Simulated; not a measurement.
Computed with DFT PBE, scalar-relativistic, plane waves, PAW. All cells share a 420 eV cutoff and Γ-centred k meshes spaced at most about 0.3 Å⁻¹ (about 0.25 or finer for metals, 2π included). No spin polarisation.

All energies are static (0 K, no zero-point motion).

Two forms of Si3As were relaxed alike.

A. Space group Fm-3m (No. 225), cubic, a = 6.333 Å. Around Si on a site of symmetry -43m lie 4 As at 2.74 Å, 4 Si at 2.74 Å and 6 Si at 3.17 Å; Si on a site of symmetry m-3m is surrounded by 8 Si at 2.74 Å and 6 As at 3.17 Å; As has 8 Si at 2.74 Å and 6 Si at 3.17 Å.

B. Space group P-6m2 (No. 187), hexagonal, a = 3.508 Å, c = 6.464 Å. Si on a site of symmetry -6m2 is surrounded by 6 Si at 2.52 Å and 2 As at 3.23 Å; around Si on a site of symmetry 3m lie 3 Si at 2.52 Å, 3 As at 2.67 Å and 1 Si at 3.00 Å; around As lie 6 Si at 2.67 Å, 2 Si at 3.23 Å and 6 As at 3.51 Å.

Task: Which is lower in energy, and by how much?

Result: B is lower, by 189 meV/atom. A has the BiF3 (D0_3) type, space group Fm-3m (No. 225), 15.9 Å³/atom and no gap on its mesh; B has space group P-6m2 (No. 187), 17.2 Å³/atom and no gap. Counting Si atoms around As (those within 1.25 times the shortest such distance or 1.15 times the sum of covalent radii; a plus sign parts nearer from farther groups; the shortest distance is added where it is long for a bond), A has As 8+6 from 2.7 Å and B has As 6+2. B holds Si–Si nets (shortest 2.52 Å); in A the shortest Si–Si distance is 2.74 Å, near bonding range too. The lower one is the more open, so pressure narrows the difference. Even the lower one lies +0.37 eV/atom against the reference forms of the elements (uncorrected), so neither is stable at this level. Both come from invented guesses. The lowest form computed isn't among them: it has space group Im-3m (No. 229), 17.1 Å³/atom and lies 97 meV/atom below the best shown.

In Fm-3m, P-6m2 an odd number of electrons in the primitive cell allows no gap without spin; a larger cell or a magnetic state could open one. Cells relaxed within their symmetry can be saddle points. Some types were kept out of the candidates beforehand, so the set may lack a known form.
